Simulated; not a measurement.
**Polymorphs and borrowed structures of PtGeBr6**

PtGeBr6 was placed in 7 structures, borrowed from other compounds or built from prototypes, and relaxed with PBEsol and then r2SCAN+rVV10, symmetry kept. Energies are static, from a final single point; gaps are the least over its mesh and special points. Computed values alone, no measurements; non-magnetic cells, some hypothetical.

```tsv
start	ends in	volume (Å³/atom)	energy, r2SCAN+rVV10 (meV/atom)	gap, r2SCAN+rVV10 (eV)	shaken (PBEsol)
KCrF6 type (No. 148)	R-3	30.37	0	1.08	returns (8 atoms)
MgZrF6 type (No. 225)	Fm-3m	34.31	225	0.41	falls 149 meV
MoWO6 type (No. 8)	Amm2	33.64	217	metal	distorts, same energy
MgTiF6 type (No. 148)	R-3	27.05	27	0.68	returns (8 atoms)
LaAlH6 type (No. 166)	R-3m	34.33	27	0.67	falls 12 meV
LiVF6 type (No. 225)	Fm-3m	34.31	225	0.41	falls 149 meV
TaNbAl6 type (No. 123)	P4/mmm	24.82	796	metal	falls 485 meV
```
Energies count from the lowest cell; the last column tells what a randomly displaced small cell does when relaxed without symmetry, which tests only the distortions that fit it.

Of the symmetric cells the lowest is the one started from KCrF6 type (No. 148), which ends in R-3 (No. 148), 27 meV an atom below the next (MgTiF6 type (No. 148)). With PBEsol some shaken cells land within 15 meV an atom of the lowest symmetric one. Other structures, not tried here, could lie lower.

The start from LiVF6 type (No. 225) relaxes into the same structure as MgZrF6 type (No. 225). The cells shaken are PBEsol's, whose volumes can differ from those tabled by ten per cent. The falls are PBEsol's, in meV an atom on the shaken cell's own mesh; a cell that falls isn't a minimum, and its place in the table may change once it distorts.

The cells in order of energy (the first three):
- KCrF6 type (No. 148): R-3, 30.37 Å³ an atom. Around Ge lie 6 Br at 2.81 Å; around Pt lie 6 Br at 2.49 Å; around Br lie 1 Pt at 2.49 Å and 1 Ge at 2.81 Å.
- MgTiF6 type (No. 148): R-3, 27.05 Å³ an atom. Ge is surrounded by 6 Br at 2.78 Å; Pt is surrounded by 6 Br at 2.49 Å; Br is surrounded by 1 Pt at 2.49 Å and 1 Ge at 2.78 Å.
- LaAlH6 type (No. 166): R-3m, 34.33 Å³ an atom. Ge has 6 Br at 2.81 Å; Pt has 6 Br at 2.48 Å; Br has 1 Pt at 2.48 Å and 1 Ge at 2.81 Å.

The lowest symmetric cell:
```yaml
crystal:
  lattice:
    - [5.54833, 3.20333, 2.27801]
    - [-5.54833, 3.20333, 2.27801]
    - [0.00000, -6.40666, 2.27801]
  atoms:
    - { symbol: Ge, position: [0.00000, 0.00000, 0.00000] }
    - { symbol: Pt, position: [0.50000, 0.50000, 0.50000] }
    - { symbol: Br, position: [0.47985, 0.26072, 0.11984] }
    - { symbol: Br, position: [0.26072, 0.11984, 0.47985] }
    - { symbol: Br, position: [0.88016, 0.52015, 0.73928] }
    - { symbol: Br, position: [0.73928, 0.88016, 0.52015] }
    - { symbol: Br, position: [0.52015, 0.73928, 0.88016] }
    - { symbol: Br, position: [0.11984, 0.47985, 0.26072] }
```

No spin-orbit coupling is included; it can move band edges with weight on the heavy atoms by tenths of an eV.

For some runs the program warns that the potential is rough where the density is thin, which bears on the empty states there.

Wall-clock times with 8 atoms in the input: r2SCAN+rVV10 single point (7 runs), 20 to 49 s each; PBEsol relaxation (14 runs), 11 s to 6 min each; r2SCAN+rVV10 relaxation (7 runs), 40 s to 2 min each. They ran on 4 threads of various Arm Neoverse processors. Launch command: `dft run input.yaml --threads 4 --pin off --max-ram 4608MiB --backend cpu --events-out ev --progress --plain --runs-dir out`. The times give a sense of scale, and aren't a controlled comparison. The hosts were shared with other jobs. The program was a development build.
